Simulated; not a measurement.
All numbers below come from an electronic-structure code, DFT PBE, scalar-relativistic, plane waves, PAW. All cells share a 420 eV cutoff and Γ-centred k meshes spaced at most about 0.3 Å⁻¹ (about 0.25 or finer for metals, 2π included). No spin polarisation.

These are static total energies at zero pressure.

Compare these two cells of Hf3B, each relaxed at this level.

1.

```xyz
4
Lattice="4.1269 0.0000 0.0000 0.0000 4.1269 0.0000 0.0000 0.0000 4.1269" Properties=species:S:1:pos:R:3 pbc="T T T"
Hf    0.0000    2.0634    2.0634
Hf    2.0634    0.0000    2.0634
Hf    2.0634    2.0634    0.0000
B     0.0000    0.0000    0.0000
```

2.

```xyz
8
Lattice="5.2368 0.0000 0.0000 0.0000 5.2368 0.0000 0.0000 0.0000 5.2368" Properties=species:S:1:pos:R:3 pbc="T T T"
Hf    1.3092    0.0000    2.6184
Hf    3.9276    0.0000    2.6184
Hf    0.0000    2.6184    1.3092
Hf    0.0000    2.6184    3.9276
Hf    2.6184    3.9276    0.0000
Hf    2.6184    1.3092    0.0000
B     0.0000    0.0000    0.0000
B     2.6184    2.6184    2.6184
```

Question: Which is lower in energy, and by how much?

Answer: Cell 1 is lower, by 51 meV/atom. Cell 1 has the Cu3Au (L1_2) type, space group Pm-3m (No. 221), 17.6 Å³/atom and no gap on its mesh; cell 2 has the A15 type, space group Pm-3n (No. 223), 18.0 Å³/atom and no gap. Counting Hf atoms around B (those within 1.25 times the shortest such distance or 1.15 times the sum of covalent radii), cell 1 and cell 2 both have B 12. Even the lower one lies +0.31 eV/atom against the reference forms of the elements (uncorrected), so neither is stable at this level. Both come from invented guesses.

These runs have no spin–orbit coupling, which can matter for Hf. Cells relaxed within their symmetry can be saddle points.
